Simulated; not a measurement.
**GdBi (zincblende): a single-point run**

The task is a single-point run on GdBi (zincblende). The structure is shown as the input types it.

Method: DFT PBE+U, scalar-relativistic, plane waves, PAW.

1 further run of the same task is left out (it didn't finish).

### Step 1. The structure to begin with

Symmetry: F-43m, No. 216, cubic system. The conventional cell has a = 7.153 Å, b = 7.153 Å, c = 7.153 Å, α = 90.00°, β = 90.00°, γ = 90.00°. Around Gd (site symmetry -43m) lie 4 Bi at 3.10 Å. Bi (site symmetry -43m) is surrounded by 4 Gd at 3.10 Å.

As a file:

```
CELL_PARAMETERS angstrom
0.00000 3.57665 3.57665
7.15330 3.57665 3.57665
7.15330 7.15330 0.00000
ATOMIC_POSITIONS crystal
Gd 0.00000 0.00000 0.00000
Bi 0.25000 0.25000 0.00000
Gd 0.00000 0.00000 0.50000
Bi 0.25000 0.25000 0.50000
```

### Step 2. The run

Input file input.yaml:

```yaml
crystal:
  lattice:
    - [0.0, 3.5766487718, 3.5766487718]
    - [7.1532975436, 3.5766487718, 3.5766487718]
    - [7.1532975436, 7.1532975436, 0.0]
  atoms:
    - { symbol: Gd, position: [0.0, 0.0, 0.0], spin: 7.0 }
    - { symbol: Bi, position: [0.25, 0.25, 0.0] }
    - { symbol: Gd, position: [0.0, 0.0, 0.5], spin: -7.0 }
    - { symbol: Bi, position: [0.25, 0.25, 0.5] }
basis:
  ecutwfc: 420
  ecutrho_ratio: 4
kpoints:
  mp_grid: { grid: [1, 1, 1] }
hamiltonian:
  xc: pbe
  hubbard: { sites: [{ species: Gd, l: f, u_eff: 6.0 }] }
scf:
  occupations: { method: gaussian, width: 0.05 }
  max_iter: 50
output:
  forces: true
  stress: true
magnetization:
  spin_polarized: true
```

Run with:

```sh
$ dft run input.yaml --threads 2 --pin off --max-ram 2662MiB --backend cpu --events-out ev --progress --plain --runs-dir out
```

**Question.** How will this run end, and is anything wrong with its input?

This run ends as converged, with warnings (stability check not made). That alone doesn't make the input a sound one.

Look at the input: kpoints.mp_grid.grid is [1, 1, 1]. Band dispersion is ignored when only one k-point is used.

To check: set kpoints.mp_grid.grid to [6, 6, 3].

Of two timed runs behind this (inputs of 4 atoms), the shorter took 2 s of wall time and the longer 4.4 min, on 2 threads of Intel Xeon Platinum 8488C (Sapphire Rapids). The hosts were shared, and the program was a development build.
